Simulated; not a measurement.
# MnAl: single point with the program

System: MnAl, 2 atoms in the cell.

Input (lattice in Å, positions in fractions of it)
```yaml
crystal:
  lattice:
    - [2.77, 0, 0]
    - [0, 2.77, 0]
    - [0, 0, 3.54]
  atoms:
    - { symbol: Mn, position: [0, 0, 0], spin: 3, spin_axis: [1, 0, 0] }
    - { symbol: Al, position: [0.5, 0.5, 0.5] }
kpoints:
  mp_grid: { grid: [8, 8, 6] }
hamiltonian:
  xc: pbe
  pseudopotentials:
    kind: all_electron
    nuclear_model: point
    lapw: { basis_error: "0.25 meV" }
scf:
  occupations: { method: fermi_dirac, width: 0.1 }
  convergence: { dr2_threshold: "1e-9 eV" }
  max_iter: 300
output:
  forces: true
  stress: true
magnetization:
  noncollinear: true
  spin_orbit: true
```

Method: PBE with spin–orbit coupling, all-electron LAPW, point nucleus in a development build.

What the run gave

* Pressure: -30.7 kbar
* Smearing term TS: 18.6 meV/atom
* Net spin moment: 2.41 μB
* Electrons in bands: 26
* Irreducible k-points: 100
* CPU time: of the order of 4 core-minutes on a shared host

Stress tensor in GPa, compression positive:
```
-3.12  0.00  0.00
 0.00 -3.12  0.00
 0.00  0.00 -2.96
```

The k-mesh is modest, so these values aren't fully converged in k. One magnetic order was tried; another may lie lower.
